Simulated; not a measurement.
This AlGa3Sb4 structure is the end of a relaxation. The cell was found from a structure generator's guess, not taken from experiment.

Computed with DFT PBE, scalar-relativistic, plane waves, PAW. Cutoff 420 eV, Γ-centred mesh, Gaussian smearing, no spin polarisation.

```
CELL_PARAMETERS angstrom
-3.10835 3.10835 6.21684
3.10835 -3.10835 6.21684
3.10835 3.10835 -6.21684
ATOMIC_POSITIONS crystal
Al 0.00000 0.00000 0.00000
Ga 0.75000 0.25000 0.50000
Ga 0.50000 0.50000 0.00000
Ga 0.25000 0.75000 0.50000
Sb 0.37541 0.37541 0.50075
Sb 0.12535 0.62459 0.00000
Sb 0.87465 0.87465 0.49925
Sb 0.62459 0.12535 0.00000
```

The zero of energy is the elements' standard structures at the same level; no fitted shifts are applied.

**Question.** What space group does it have?

**Answer.** I-42m (No. 121), with Al and Ga ordered on zinc blende sites. Conventional cell: a = 6.217 Å, c = 12.434 Å. Around Al lie 4 Sb at 2.69 Å; around Ga on a site of symmetry -4 lie 4 Sb at 2.69 Å; Ga on a site of symmetry -42m is surrounded by 4 Sb at 2.69 Å; Sb is surrounded by 3 Ga at 2.69 Å and 1 Al at 2.69 Å.

**Question.** What is its formation energy per atom?

**Answer.** −0.165 eV/atom. A negative formation energy is needed for stability but isn't enough: competing phases decide.

**Question.** Is it a metal?

**Answer.** No, the gap on the 8×8×8 mesh is 0.09 eV.

The last run used an 8×8×8 mesh for its 8-atom cell and Gaussian smearing of 0.01 eV. These runs have no spin–orbit coupling, which can matter for Sb. Kohn–Sham gaps at this level usually fall short of measured ones. The missing spin–orbit coupling can work the other way here. Small gaps are read on the mesh alone, and bands can cross between its points. A later test with randomly moved atoms came back to the same energy, though modes that don't fit the test's cell weren't probed.

Wall-clock times with 8 atoms in the input, where recorded: PBE single point, 3.1 s; PBE cell relaxation, 29 s. They ran on 4 threads of Intel Xeon 6975P-C (Granite Rapids). Launch command: `dft run input.yaml --threads 4 --pin off --max-ram 8192MiB --backend cpu --events-out ev --progress --plain --runs-dir out`. Each time covers all that its run computed. The hosts were shared, so the times are rough. The program was a development build.
